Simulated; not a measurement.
CrN:

```
Cr N
1.0
     2.60648    0.00000    0.00000
     0.00000    2.60648    0.00000
     0.00000    0.00000    2.60648
Cr N
1 1
Direct
  0.00000 0.00000 0.00000
  0.50000 0.50000 0.50000
```

The cell comes from a database or a generator and needn't be the stable form of this composition.

Program: an electronic-structure code. Alike in all runs: potentials or basis built-in PAW; cell as given; cutoff (eV) 420.

Question: Order these runs on this cell by their pressure, lowest first.
A. level PBE+U; spin collinear, ferromagnetic start; U Cr d U = 1 eV; k mesh 10 × 10 × 10; smearing fermi-dirac 0.05 eV; points for each segment of the path 14; hubbard projectors ortho-atomic (the default); double counting fll (the default)
B. level PBE+U; spin collinear, ferromagnetic start; U Cr d U = 5 eV; k mesh 10 × 10 × 10; smearing fermi-dirac 0.05 eV; points for each segment of the path 14; hubbard projectors ortho-atomic (the default); double counting fll (the default)
C. level PBE; spin collinear, ferromagnetic start; k mesh 10 × 10 × 10; smearing fermi-dirac 0.05 eV; points for each segment of the path 14
D. level PBE+U; spin collinear, ferromagnetic start; U Cr d U = 3 eV; k mesh 10 × 10 × 10; smearing fermi-dirac 0.05 eV; points for each segment of the path 14; hubbard projectors ortho-atomic (the default); double counting fll (the default)
E. level PBEsol+U; spin collinear, random start; U Cr d U = 4 eV; k mesh 7 × 7 × 7; smearing gaussian 0.05 eV; hubbard projectors ortho-atomic (the default); double counting fll (the default)

Answer: C (-27.1 GPa), A (-25.2 GPa), E (15.0 GPa), D (20.3 GPa), B (28.8 GPa).

Caveats: a cell with one magnetic atom can't hold antiferromagnetic order, which such compounds often take; the magnetic or orbital state may not be the lowest (some runs); the pressure on the cell as given is tens of GPa (some runs); the PAW data sets come from PBE, with cores solved anew for the run's functional, which leaves a small shift of forces and pressure (some runs).

Not every run made on this cell is shown here.

Wall time of the runs with 2 atoms in the input: PBE band structure, 4.6 s on 2 threads of Arm Neoverse N1; PBEsol+U single point, 5.8 s on 2 threads of Arm Neoverse V1; PBE+U band structure (3 runs), 5.1 s to 2.1 min each on 2 threads of Arm Neoverse N1. Launch command: `dft run input.yaml --threads 2 --pin off --max-ram 5632MiB --backend cpu --events-out ev --progress --plain --runs-dir out`. Each time covers all that its run computed. The hosts were shared, and the program was a development build.
